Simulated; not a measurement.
**Two states of Mn$_{3}$RhSeN**

```
Rh Mn N Se
1.0
     4.40387   -0.08130   -0.19128
    -0.08130    4.64122    0.02912
    -0.19128    0.02912    4.48557
Rh Mn N Se
1 3 1 1
Direct
  0.00551 0.99554 0.07326
  0.00082 0.52528 0.51919
  0.52352 0.03384 0.51568
  0.48420 0.53059 0.01431
  0.48985 0.51164 0.48438
  0.97109 0.95126 0.53325
```

The numbers come from plane-wave PAW DFT: PBE, 420 eV, 4×4×4 (shifted by 0.5, 0.5, 0 steps) k points, fermi-dirac occupations (width 0.1 eV). Nothing was relaxed. The cell carries a charge of +2 e on a uniform background.

State A: Mn2 up, Mn3 up, Mn4 down (collinear spin). State B: Mn2 up, Mn3 down, Mn4 down (collinear spin).

Task: Compare the two self-consistent states.

Result: State A is lower by 31.1 meV an atom at zero smearing; in free energy at this smearing B lies +28.9 meV an atom from A.

```tsv
state	free energy (meV/atom)	largest moment in a small sphere (μB)	net moment (μB/cell)	gap on mesh (eV)	pressure (GPa)	largest force (eV/Å)
A	0.0	3.72	2.45	metal	n/a	8.68
B	28.9	3.73	4.39	metal	n/a	8.82
```

Origin: a cell with a point defect, so it need not be a known compound. Caveats: semilocal functionals often miss the gap of such magnets; the k mesh is coarse if the cell is a metal; atoms or cell far from equilibrium; charged cell with a uniform background.

Cost: of two timed runs behind this (inputs of 6 atoms), the shorter needed 2.6 min of wall time and the longer 2.7 min, on one thread (processor not recorded). The program was a development build.
